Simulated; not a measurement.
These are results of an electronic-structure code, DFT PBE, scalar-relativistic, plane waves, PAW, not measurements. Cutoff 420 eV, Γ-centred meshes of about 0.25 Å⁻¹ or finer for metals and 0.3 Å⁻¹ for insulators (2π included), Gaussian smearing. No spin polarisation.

These are static total energies at zero pressure.

Two relaxed structures of HfGa2:

A.

```
CELL_PARAMETERS angstrom
4.38581 0.00000 0.00000
-2.19291 3.79822 0.00000
0.00000 0.00000 3.16139
ATOMIC_POSITIONS crystal
Hf 0.00000 0.00000 0.00000
Ga 0.33333 0.66667 0.50000
Ga 0.66667 0.33333 0.50000
```

B.

```
CELL_PARAMETERS angstrom
3.89569 0.00000 0.00000
0.00000 3.89569 0.00000
0.00000 0.00000 7.05570
ATOMIC_POSITIONS crystal
Hf 0.50000 0.00000 0.66720
Hf 0.00000 0.50000 0.33280
Ga 0.00000 0.00000 0.00000
Ga 0.50000 0.50000 0.00000
Ga 0.50000 0.00000 0.28444
Ga 0.00000 0.50000 0.71556
```

Task: Which is lower in energy, and by how much?

Result: B is lower, by 29 meV/atom. A has space group P6/mmm (No. 191), 17.6 Å³/atom and no gap on its mesh; B has the Cu2Sb type, space group P4/nmm (No. 129), 17.8 Å³/atom and no gap. Counting all near atoms (those within 1.25 times the shortest distance at each site; a plus sign parts nearer from farther groups; a slash parts the counts of unlike sites), A has Hf 14, Ga 3+8 and B has Hf 9, Ga 9/12. In A, around Hf lie 12 Ga at 2.99 Å and 2 Hf at 3.16 Å; Ga has 3 Ga at 2.53 Å, 6 Hf at 2.99 Å and 2 Ga at 3.16 Å. In B, around Hf lie 5 Ga at 2.70–2.78 Å, 4 Ga at 3.05 Å and 4 Hf at 3.63 Å; Ga on a site of symmetry -4m2 is surrounded by 8 Ga at 2.75–2.80 Å and 4 Hf at 3.05 Å; around Ga on a site of symmetry 4mm lie 5 Hf at 2.70–2.78 Å and 4 Ga at 2.80 Å. Both come from trial cells of a structure search, whose lowest cell (cubic Laves (C15) type, Fd-3m, 17.1 Å³/atom) lies 28 meV/atom below the lower of the two. The part of the Crystallography Open Database at hand lists HfGa2 in space group No. 141, which no cell shown has.

For metals, differences of a few meV/atom aren't resolved. These runs have no spin–orbit coupling, which can matter for Hf. Cells relaxed within their symmetry can be saddle points. Some candidate types were left out of the draw beforehand, so a known form may be missing.

Time and hardware: 3 of the runs behind this (PBE cell relaxation; inputs of 3 to 6 atoms) took 42 s to 3 min of wall time each, on one thread of Arm Neoverse V2. Launch command: `dft run input.yaml --threads 1 --pin off --max-ram 2560MiB --backend cpu --events-out ev --progress --plain --runs-dir out`. The hosts were shared with other jobs. The program was a development build.
